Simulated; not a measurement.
**SiOs: strong compression**

One table from this session's results is given with a row withheld; the runs are named, their logs left out.

Method: DFT PBEsol, with the methods named in each step.

2 further runs of the same task are left out: 2 that didn't finish. Runs told in other sessions of the task aren't counted.

**The structure to begin with**

The structure is cubic, space group F-43m (No. 216). Conventional cell: a = 5.731 Å, b = 5.731 Å, c = 5.731 Å, α = 90.00°, β = 90.00°, γ = 90.00°. Around Os (site symmetry -43m) lie 4 Si at 2.48 Å. Si (site symmetry -43m) is surrounded by 4 Os at 2.48 Å.

Coordinates:

```
Os Si
1.0
     0.00000    2.86542    2.86542
     2.86542    0.00000    2.86542
     2.86542    2.86542    0.00000
Os Si
1 1
Direct
  0.00000 0.00000 0.00000
  0.25000 0.25000 0.25000
```

Whether this phase is the stable one at these pressures isn't tested.

Atoms are numbered in the order of the input: Os1, Si2.

Set-up of the first run:

File input.yaml:

```yaml
crystal:
  lattice:
    - [0.0, 2.8654189688, 2.8654189688]
    - [2.8654189688, 0.0, 2.8654189688]
    - [2.8654189688, 2.8654189688, 0.0]
  atoms:
    - { symbol: Os, position: [0.0, 0.0, 0.0] }
    - { symbol: Si, position: [0.25, 0.25, 0.25] }
kpoints:
  mp_grid: { grid: [12, 12, 12] }
scf:
  occupations: { method: fermi_dirac, width: 0.1 }
hamiltonian:
  xc: pbesol
  pseudopotentials: { kind: paw }
output:
  forces: true
  stress: true
relax:
  f_tol: 0.005
  max_steps: 40
  cell: {}
```

Started as:

```console
$ dft run input.yaml --threads 1 --pin off --max-ram 2048MiB --backend cpu --events-out ev --progress --plain --runs-dir out
```

Among the steps run: Cell relaxed at zero pressure, PAW; More of the same log: cell relaxed at zero pressure; Volume scaled by 1, PAW; Volume scaled by 0.88, PAW; Volume scaled by 0.78, PAW; Volume scaled by 0.68, PAW; Volume scaled by 0.68, PAW (source dft); Volume scaled by 0.58, PAW; Volume scaled by 0.5, PAW; Volume scaled by 0.43, PAW; Volume scaled by 0.43, PAW (source dft).

One of the session's tables, all rows but one given; the rest of the session is left out.

| method | volume over the first | volume (Å³/atom) | pressure (GPa) |
| --- | --- | --- | --- |
| PAW | 1 | 18.890 | -0.01 |
| PAW | 0.88 | ? | ? |
| PAW | 0.78 | 14.734 | 61.78 |
| PAW | 0.68 | 12.845 | 126.25 |
| PAW | 0.58 | 10.956 | 243.98 |
| PAW | 0.5 | 9.445 | 414.53 |
| PAW | 0.43 | 8.123 | 675.70 |
| PAW (source dft) | 0.68 | 12.845 | 126.19 |
| PAW (source dft) | 0.43 | 8.123 | 679.91 |

Q: Estimate the row for PAW, 0.88 from the others.

The run gave: volume (Å³/atom): 16.623; pressure (GPa): 24.85. In the column «volume (Å³/atom)» it lies between PAW, 0.78 (14.734) and PAW, 1 (18.890).

To keep in mind: At pressures up to 680 GPa the PAW spheres may overlap and frozen cores may not hold, so those PAW values are rough without an all-electron check. Warnings in the runs' records: pseudo functional mismatch.

Cost: 10 timed runs behind this (inputs of 2 atoms) took 3.7 to 26 s of wall time each (median 4.4 s), on one thread of Arm Neoverse V1. The hosts were shared, and the program was a development build.
